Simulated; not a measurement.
All numbers below come from DFT PBE, scalar-relativistic, plane waves, PAW. Settings: cutoff 420 eV, Γ-centred meshes spaced at most about 0.3 Å⁻¹, and about 0.25 Å⁻¹ or finer for metals (2π included), Gaussian smearing. No spin polarisation.

Each guess is relaxed in cell and atoms at zero pressure, on a coarse mesh first where it starts far from rest and then on a converged one. The steps can't lower the symmetry of the start, but it can rise. Energies are static (0 K, no zero-point motion).

Two unrelaxed guesses for La5N:

A.

```
CELL_PARAMETERS angstrom
0.00000 4.32995 4.32995
4.32995 0.00000 4.32995
4.32995 4.32995 0.00000
ATOMIC_POSITIONS crystal
La 0.75000 0.75000 0.75000
La 0.37589 0.37589 0.87233
La 0.37589 0.87233 0.37589
La 0.37589 0.37589 0.37589
La 0.87233 0.37589 0.37589
N 0.00000 0.00000 0.00000
```

B.

```
CELL_PARAMETERS angstrom
5.71779 0.00000 0.00000
-2.85889 4.95175 0.00000
0.00000 0.00000 6.36445
ATOMIC_POSITIONS crystal
La 0.50000 0.00000 0.00000
La 0.00000 0.50000 0.00000
La 0.50000 0.50000 0.00000
La 0.00000 0.00000 0.73154
La 0.00000 0.00000 0.26846
N 0.00000 0.00000 0.00000
```

Problem. Which guess leads to the lower structure, and by how much?

Solution. B ends lower, by 0.68 eV/atom. A: F-43m at 27.1 Å³/atom → F-43m at 32.1 Å³/atom; B: P6/mmm at 30.0 Å³/atom → P6/mmm at 50.4 Å³/atom. Counting La atoms around N (those within 1.25 times the shortest such distance or 1.15 times the sum of covalent radii; a plus sign parts nearer from farther groups; the shortest distance is added where it is long for a bond), the end of A has N 16 from 3.8 Å and the end of B has N 2+6. End of A. Conventional cell: a = 9.170 Å. La on a site of symmetry -43m is surrounded by 12 La at 3.80 Å and 4 N at 3.97 Å; La on a site of symmetry 3m is surrounded by 6 La at 3.21–3.27 Å, 3 La at 3.80 Å and 3 N at 3.80 Å; N has 16 La at 3.80–3.97 Å. End of B. Conventional cell: a = 6.204 Å, c = 9.078 Å. Around La on a site of symmetry mmm lie 2 N at 3.10 Å, 4 La at 3.10 Å and 4 La at 3.79 Å; around La on a site of symmetry 6mm lie 1 N at 2.18 Å, 6 La at 3.79 Å and 1 La at 4.36 Å; N has 2 La at 2.18 Å and 6 La at 3.10 Å.

Ends held by symmetry can be saddle points. Neither end is the lowest form computed: that has space group F-43m (No. 216) and lies 153 meV/atom below the better end. Even the lowest of the cells shown lies +0.38 eV/atom against the elements. Some types were kept out of the candidates beforehand, so the set may lack a known form.
